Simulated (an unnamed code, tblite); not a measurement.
# BiTeI with GFN1-xTB from a Python script

These are simulated results from tblite 0.8.0, not measurements. The cell was built from a prototype and was relaxed with r2SCAN in plane waves (unnamed code). It may be hypothetical. It is a single sheet, repeated along a and b, with vacuum along c. All runs are without spin polarisation.

In-plane lattice: a = 4.277 Å, b = 4.277 Å, γ = 120.0°; thickness between the outer nuclei 4.04 Å. Bi is surrounded by 3 Te at 3.06 Å and 3 I at 3.33 Å; Te is surrounded by 3 Bi at 3.06 Å; I is surrounded by 3 Bi at 3.33 Å.

tblite solves periodic systems at the zone centre alone, so the script builds a cluster of 3×3×1 conventional cells (27 atoms), which folds in a coarse mesh of k points.

The script, run.py:

```python
import json
from ase import Atoms
from ase.build import make_supercell
from ase.units import Bohr, GPa, Hartree
from tblite.interface import Calculator

atoms = Atoms(['Bi', 'Te', 'I'],
              cell=[[4.27670486, 0.0, 0.0], [-2.13835243, 3.70373506, 0.0], [0.0, 0.0, 31.31658736]],
              scaled_positions=[[0.333333333, 0.666666667, 0.291891083], [0.666666667, 0.333333333, 0.349712065], [0.666666667, 0.333333333, 0.220559759]],
              pbc=True)
cluster = make_supercell(atoms, [[3, 0, 0], [0, 3, 0], [0, 0, 1]])
calc = Calculator('GFN1-xTB', cluster.numbers, cluster.positions / Bohr, lattice=cluster.cell[:] / Bohr, periodic=cluster.pbc)
calc.set('temperature', 0.02 / Hartree)
calc.set('max-iter', 150)
res = calc.singlepoint()
levels = res.get('orbital-energies') * Hartree
nv = round(res.get('orbital-occupations').sum() / 2)
cells = len(cluster) // len(atoms)
out = {'energy_per_cell': res.get('energy') * Hartree / cells, 'homo': levels[nv - 1], 'lumo': levels[nv],
       'stress': (-res.get('virial') * Hartree / cluster.get_volume() / GPa).tolist(), 'charges': res.get('charges')[:len(atoms)].tolist(), 'electrons': 2 * nv / cells}
json.dump(out, open('results.json', 'w'))
for key, value in out.items():
    print(key, value)
```

Command: `python run.py`.

Output:

```
------------------------------------------------------------
  cycle        total energy    energy error   density error
------------------------------------------------------------
      1     -86.62749759753  -8.6494063E+01   8.6491384E-01
      2     -82.24297522072   4.3845224E+00   9.1713148E-01
      3     -77.85094269825   4.3920325E+00   7.5334503E-01
      4     -90.13766364158  -1.2286721E+01   3.0732375E-01
      5     -90.55534122357  -4.1767758E-01   1.1448382E-01
      6     -90.60625654269  -5.0915319E-02   3.0525116E-02
      7     -90.61224130379  -5.9847611E-03   3.0943012E-03
      8     -90.61230354734  -6.2243552E-05   2.0406483E-03
      9     -90.61233386978  -3.0322442E-05   1.6097873E-04
     10     -90.61233431579  -4.4600360E-07   5.8296079E-05
     11     -90.61233432333  -7.5481523E-09   4.2512853E-05
     12     -90.61233433252  -9.1820738E-09   1.5392282E-05
------------------------------------------------------------

energy_per_cell -273.96524534345536
homo -9.583300924137532
lumo -7.132447879500175
stress [[-1.158271429908033, -4.580990188968155e-06, -1.6867320617795995e-08], [-4.5809901889475015e-06, -1.1582767298056826, 5.873042184631018e-09], [-1.6867320652319244e-08, 5.873042176471852e-09, -1.5725290214182241]]
charges [0.5373058773474333, -0.277487852940157, -0.2598175586489545]
electrons 18.0
```

The cycle table is in hartree for the whole cluster, and the lines after it are in eV (the energy for one cell). The printed stress is in GPa and positive in compression, and the pressure is its mean diagonal, here averaged over the vacuum too.

GFN1-xTB gives a gap of 2.45 eV. On the same cell, plane-wave PBE (unnamed code, 12×12×1 k points and the special points) gives a gap of 1.65 eV and r2SCAN a gap of 1.86 eV; on shared hosts these took about 41 and 92 core-seconds on the 3-atom cell. Spin-orbit coupling, left out in all these runs, can cut or reorder the gap by tenths of an eV, up to about 1 eV with Pb or Bi. xTB was fitted to molecules, so gaps, charges and pressures of solids can be far off, and the gap also depends on the size of the cluster.

xTB was fitted mostly to molecules, and a small cluster samples few k points, so gaps, pressures and kinks along a curve can be far from a solid's.

Spin-orbit coupling is left out; in compounds of Pb, Bi, Tl or Hg it can lower a gap by up to about 1 eV, split its edges or invert the bands.
